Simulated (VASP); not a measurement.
Crystal: BaCu.

```xyz
2
Lattice="0.0000 2.9876 2.9876 2.9876 0.0000 2.9876 2.9876 2.9876 0.0000" Properties=species:S:1:pos:R:3 pbc="T T T"
Ba    0.0000    0.0000    0.0000
Cu    2.9876    2.9876    2.9876
```

The cell was built by a generator and needn't be a form met in nature.

Base run:

| Property | Result |
| --- | --- |
| Program | VASP 6.6.1 |
| Functional | PBE |
| Potentials or basis | VASP PAW PBE potentials, release 64 (Ba_sv, Cu) |
| Cutoff | 520 eV |
| k mesh | 8 × 8 × 8 |
| Occupations | fermi-dirac, width 0.05 eV |
| Spin | no spin polarisation |

Its results: pressure 11.9 GPa.

After a change of settings the same cell gave: pressure 9.0 GPa. Which change was it?
A. functional from PBE to r2SCAN; further incar settings from ALGO = Fast; EDIFF = 1e-07 to ALGO = Normal; EDIFF = 1e-07
B. functional from PBE to revPBE
C. functional from PBE to LDA; potentials or basis from VASP PAW PBE potentials, release 64 (Ba_sv, Cu) to VASP PAW LDA potentials, release 64 (Ba_sv, Cu)
D. functional from PBE to PBEsol

D.

PBEsol binds more tightly than PBE, so the same cell stands under less pressure.

Caveats: the PAW data sets were made with another functional, which shifts forces and pressure a little (some runs).

Not every run made on this cell is shown here.

Run times: 12 timed runs behind this (inputs of 2 atoms) took 37 s to 3.6 min of wall time each (median 85 s), on one MPI rank of Intel Xeon Platinum 8259CL (Skylake/Cascade Lake) or Intel Xeon Platinum 8488C (Sapphire Rapids). For example: LDA band structure, 75 s; SCAN band structure, 3.5 min. Each time covers all that its run computed. The hosts were shared with other jobs.
